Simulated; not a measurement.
Calculated field gradients at the nuclei for VO2 under strain

The cell is an entry of the Crystallography Open Database (COD), relaxed with PBE at fixed cell and then changed (z compressed by 3 %, ions relaxed).

```
V O
1.0
     5.34887    0.00000    0.00000
     0.00000    4.51700    0.00000
    -2.29198    0.00000    4.71598
V O
4 8
Direct
  0.25028 0.99909 0.25131
  0.74972 0.49909 0.24869
  0.74972 0.00091 0.74869
  0.25028 0.50091 0.75131
  0.10013 0.80130 0.89619
  0.89987 0.30130 0.60381
  0.89987 0.19870 0.10381
  0.10013 0.69870 0.39619
  0.39945 0.30093 0.10447
  0.60055 0.80093 0.39553
  0.60055 0.69907 0.89553
  0.39945 0.19907 0.60447
```

Atom numbers follow the list; atoms alike are taken as one site, whose name carries the number of the first.

Method: Kohn–Sham DFT, PBE, plane waves and PAW, scalar-relativistic, collinear spin, 420 eV cutoff, Γ-centred 8×8×8 k-points, Fermi–Dirac smearing 0.05 eV. Start moments as typed (μB): 1 on each V, none on the rest.

Conventions: |V_zz| ≥ |V_yy| ≥ |V_xx|, η = (V_xx − V_yy)/V_zz, C_Q = eQV_zz/h.

51V: I = 7/2, Q = -52.00 mb; ¹⁷O: I = 5/2, Q = -25.58 mb. Quadrupole moments are those of Pyykkö's year-2017 table.

```
site  atoms (order as listed)         first shell  V_xx, V_yy, V_zz (10²¹ V/m²)     η  C_Q (MHz)
   V               1, 2, 3, 4  6 O at 1.89–1.91 Å            -0.23, -0.89, 1.12  0.59      -1.41
  O5               5, 6, 7, 8  3 V at 1.90–1.91 Å             0.20, 2.65, -2.85  0.86       1.76
  O9            9, 10, 11, 12  3 V at 1.89–1.91 Å             0.21, 2.65, -2.86  0.86       1.77
```

With no gap above 0.1 eV, as in a metal, the gradients converge slowly in k; expect changes of a tenth or more on a denser mesh. Semilocal functionals can leave a metal where correlation in the d or f shell opens a gap in the real compound, and that would change the values at and beside V. At this changed cell the PBE pressure is 12 GPa. All moments are parallel here, as the start or the cell imposes; many such compounds order antiparallel, where fields and spin densities carried over to other atoms largely cancel. The magnetic order is the one that the run reached from its start moments, not necessarily the measured one.

Time and hardware: the run behind this (12 atoms in its input) took 2.5 min of wall time on 4 threads of AMD EPYC 7B13 (Zen 3), with a peak memory of 2.3 GiB. The command was `dft run input.yaml --threads 4 --pin off --max-ram 8192MiB --backend cpu --events-out ev --progress --plain --runs-dir out`. The host was shared with other jobs. The program was a development build.
